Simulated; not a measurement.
All numbers below come from an electronic-structure code, DFT PBE, scalar-relativistic, plane waves, PAW. All cells share a 420 eV cutoff and Γ-centred k meshes spaced about 0.3 Å⁻¹ or finer (0.25 for metals, 2π included). No spin polarisation.

Relaxed structures of ZrMo3C, with energies over the first row. Coordination counts Mo or Zr atoms around C (for each partner element, those within 1.25 times its shortest distance or 1.15 times the sum of covalent radii, where it is the nearest in units of that sum or under 1.3).

```tsv
#	form	sites	V (Å³/atom)	coordination	ΔE (meV/atom)
1	P4/nmm	Zr 2c; Mo 2c, 2c, 2c; C 2c	14.9	C 6	0
2	P4/mmm	Zr 1a; Mo 2h, 1b; C 1c	15.1	C 6	37
```

A further structure, relaxed alike:

Space group I4mm (No. 107). a = 4.408 Å, b = 4.408 Å, c = 7.716 Å, α = 90.00°, β = 90.00°, γ = 90.00°
```
atom  site  symmetry       x       y       z
  Zr    2a       4mm  0.0000  0.0000  0.0107
  Mo    4b      2mm. 0.5000  0.0000  0.2750
  Mo    2a       4mm  0.5000  0.5000  0.0622
   C    2a       4mm  0.0000  0.0000  0.2997
```

**Question.** Place it among the others.

**Answer.** It is the highest, 274 meV/atom above row 1, with space group I4mm (No. 107) and 15.0 Å³/atom. Counting Mo or Zr atoms around C, this cell and row 1 both have C 6. Zr is surrounded by 1 C at 2.23 Å, 12 Mo at 2.86–3.14 Å and 1 Mo at 3.46 Å; around Mo on a site of symmetry 2mm lie 2 C at 2.21 Å, 2 Mo at 2.75 Å, 4 Zr at 2.86–3.00 Å and 6 Mo at 3.12–3.13 Å; Mo on a site of symmetry 4mm has 1 C at 2.03 Å, 4 Mo at 2.75 Å, 4 Mo at 3.13 Å, 4 Zr at 3.14 Å and 1 Zr at 3.46 Å; around C lie 1 Mo at 2.03 Å, 4 Mo at 2.21 Å and 1 Zr at 2.23 Å.

Trial moments fell under 0.15 μB along the way in P4/nmm, P4/mmm and I4mm; another start might hold them. With atoms moved at random, row 1 came back. Row 2 and the further cell had no clear such test and can be saddle points.

Wall times, where recorded: PBE single point (3 runs, 5 to 10 atoms), 35 to 91 s each on one thread; PBE cell relaxation (3 runs, 5 to 10 atoms), 2 to 8 min each on one thread; PBE phonon run, 43 min on 3 threads. They ran on Intel Xeon at 2.5 GHz (Skylake/Cascade Lake). Launch command of the longest: `dft run input.yaml --threads 3 --pin off --max-ram 7680MiB --backend cpu --events-out ev --progress --plain --runs-dir out`. This isn't a like-for-like benchmark. The hosts were shared, so the times are rough. The program was a development build.
